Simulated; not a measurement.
**Be₃N₂ — core-level photoemission**

Cell: a COD entry, its atoms then relaxed with PBE in this cell; a hole's nearest image is 7.1 Å away.

Space group Ia-3 (No. 206); a = 8.1452 Å.

```
site  Wyckoff  site symmetry       x       y       z
 Be1      48e              1  0.3862  0.1455  0.3800
 N25      24d            2..  0.4790  0.5000  0.7500
 N37       8b           .-3.  0.2500  0.2500  0.2500
```

One atom of each set is listed; the run and its k-mesh use a cell of 40 atoms with edges of 7.05, 7.05, 7.05 Å.

Computed with an electronic-structure code: DFT, PBE, plane waves and PAW, scalar-relativistic, 420 eV cutoff, Γ-centred 4×4×4 k-points, fixed occupations.

Each value is a total-energy difference between the cell with one core hole and the ground state (ΔSCF), counted from the top of the valence band. The cell with the hole is spin-polarised, as the shell with the hole is left with one unpaired spin. The periodic images are corrected with the calculated ε∞ = 4.59.

(1) What binding energies does the calculation give for N 1s?

The program doubts some values: the cell is too small to check the potential alignment. Shifts between sites are good to a few tenths of an eV; absolute PBE values can be off by an eV or more. Multiplets, satellites and widths aren't calculated.

The run took 7.7 min of wall time (7.7 min of CPU time) and 1.3 GiB at its peak, on 1 thread of Arm Neoverse V1 (aarch64; 8 cores open to the job, memory cap 3.0 GiB, no GPU), a shared host with a load of 0.8 a core.

Results:

(1) 

| line | atom | first shell | E_B (eV) | shift from the lowest of its kind (eV) |
| --- | --- | --- | --- | --- |
| N 1s | 25 | 6 Be at 1.70–1.79 Å | 395.1 | 0.03 |
| N 1s | 37 | 6 Be at 1.75 Å | 395.1 | 0.00 |
